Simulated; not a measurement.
The cell is an ordered 6-atom cell of Al3As2N on the zincblende lattice (P3m1); cell and atoms were relaxed with r2SCAN. It is trigonal, P3m1 (No. 156); a = 3.717 Å, c = 9.197 Å in the conventional setting, 18.34 Å³ an atom. N has 4 Al at 1.88–2.20 Å; As has 4 Al at 2.36–2.42 Å; As has 4 Al at 2.37–2.43 Å; Al has 3 N at 2.20 Å and 1 As at 2.42 Å; Al has 4 As at 2.36–2.43 Å; Al has 1 N at 1.88 Å and 3 As at 2.37 Å.

```
CELL_PARAMETERS angstrom
3.71672 0.00000 0.00000
-1.85836 3.21878 0.00000
0.00000 0.00000 9.19723
ATOMIC_POSITIONS crystal
N 0.00000 0.00000 0.99598
As 0.33333 0.66667 0.31265
As 0.66667 0.33333 0.68224
Al 0.33333 0.66667 0.04958
Al 0.66667 0.33333 0.41843
Al 0.00000 0.00000 0.79113
```

The questions ask for values computed with a plane-wave code on this geometry. (Calculated; non-magnetic; the phase may be known or hypothetical.)

Given (12×12×4 mesh): With PBE the bands overlap by 0.13 eV (counted from 1, band 22 peaks at Γ and band 23 bottoms out at Γ–M (0.17 of the way from Γ)): no gap.

Task: What does PBE+SOC give for the gap (12×12×4 mesh)?

Result: With PBE+SOC the bands overlap by 0.15 eV (counted from 1, band 44 peaks at Γ–A (0.50 of the way from Γ) and band 45 bottoms out at Γ–M (0.17 of the way from Γ)): no gap.

Task: How does the gap change from PBE to r2SCAN (12×12×4)?

Result: With r2SCAN the gap closes, the bands meeting at Γ.

Task: What do these levels agree on?

Result: No level opens a gap, but no hybrid is among them, and semilocal functionals can close a real gap.

Only the levels marked +SOC include spin-orbit coupling.

Overlapping bands make a metal at that level, for which these meshes are coarse; small forces, stresses and energy differences are uncertain. A small overlap in a semilocal functional can be an artefact that a hybrid or GW lifts.

Timing: 5 timed runs behind this (inputs of 6 atoms) needed 9 to 63 s of wall time each (median 41 s), on 4 threads of Arm Neoverse V2. Among them: PBE band structure, 9 s; r2SCAN single point, 14 s; PBE relaxation, 43 s; r2SCAN relaxation, 63 s. Launch command: `dft run input.yaml --threads 4 --pin off --max-ram 6451MiB --backend cpu --events-out ev --progress --plain --runs-dir out`. Each time covers all that its run computed. The hosts were shared, and the program was a development build.
